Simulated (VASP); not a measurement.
Input of a VASP 6.6.1 run:

The input INCAR:

```
SYSTEM = BeTe
PREC = Accurate ; ENCUT = 520
EDIFF = 1E-7 ; ISMEAR = 0
SIGMA = 0.02 ; LREAL = .False.
LASPH = .True. ; NELM = 60
ALGO = Normal ; ISIF = 2
LWAVE = .False. ; LCHARG = .True.
LVHAR = .True.
```

File KPOINTS:

```
regular mesh
0
Gamma
  8 6 8
  0 0 0
```

Contents of POSCAR:

```
BeTe                                    
1.0
    4.0085076617      0.0000000000      0.0000000000
    0.0000000000      5.6688859000      0.0000000000
    0.0000000000      0.0000000000      3.8995405687
  Be              Te            
     2     2
Direct
     0.0000000000000000    0.9983878254906620    0.0000000000000000
     0.5000000000000000    0.4983878254906621    0.5000000000000000
     0.0000000000000000    0.2516121745093379    0.5000000000000000
     0.5000000000000000    0.7516121745093380    0.0000000000000000
```

Potentials or basis: VASP PAW LDA potentials, release 64 (Be, Te).

Run with:

```bash
$ cat potpaw_LDA.64/Be/POTCAR potpaw_LDA.64/Te/POTCAR > POTCAR
$ mpirun -np 1 vasp_std > vasp.out
```

Predict the pressure.

-1.7 GPa.

Predict the band gap on the k mesh.

1.68 eV.

Stress tensor (GPa, compression positive):
```
-2.86  0.00  0.00
 0.00 -2.36  0.00
 0.00  0.00 -0.02
```

Caveat: spin-orbit coupling is left out, which moves the levels of the heavy elements. A k mesh can miss the band edges.

Cost: the VASP run behind this (4 atoms in its input) took 67 s of wall time on one MPI rank of AMD EPYC 7R13 (Zen 3). The host was shared with other jobs, which can slow a run.
